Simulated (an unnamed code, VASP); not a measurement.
**Two plane-wave programs on F**

```
F
1.0
     1.61429    0.00000    0.00000
     0.00000    1.61429    0.00000
     0.00000    0.00000    1.61429
F
1
Cartesian
  0.0000 0.0000 0.0000
```

Change from the starting cell: volume scaled by 0.4, PAW files.

Alike in both runs: task single point; functional PBE; k mesh 17 × 17 × 17; occupations fermi-dirac, width 0.05 eV; no spin polarisation.

|  | VASP | unnamed code |
| --- | --- | --- |
| version | VASP 6.6.1 | unnamed code |
| potentials or method | VASP PAW PBE potentials, release 64 (F) | PAW with the unnamed code's default frozen-core files, scalar-relativistic |
| plane-wave cutoff (eV) | 520 | 420 |
| valence electrons in the cell | 7 | 7 |

|  | VASP | unnamed code | unnamed code less VASP |
| --- | --- | --- | --- |
| pressure (GPa) | 558.6 | 560.6 | +2.06 |

Caveats: the cell as given lies far from equilibrium; so large a pressure means that the cell lies far from this level's equilibrium, or that cutoff or potentials fall short (VASP); an odd number of electrons without spin polarisation forces a metal; a magnetic or distorted state may lie lower.

How long it took:

|  | VASP | unnamed code |
| --- | --- | --- |
| wall time | not given | 0.81 s |
| run on | 1 core | 1 thread |
| processor | Intel Xeon Platinum 8375C (Ice Lake) | Intel Xeon Platinum 8488C (Sapphire Rapids) |
| launch command | `mpirun -np 1 vasp_std > vasp.out` | `dft run input.yaml --threads 1 --pin off --max-ram 2048MiB --backend cpu --events-out ev --progress --plain --runs-dir out` |

Each time is that of a single run on a host shared with other jobs, which can slow it. A run may also have computed things that aren't shown. The unnamed code was a development build. These times show the scale of the cost.
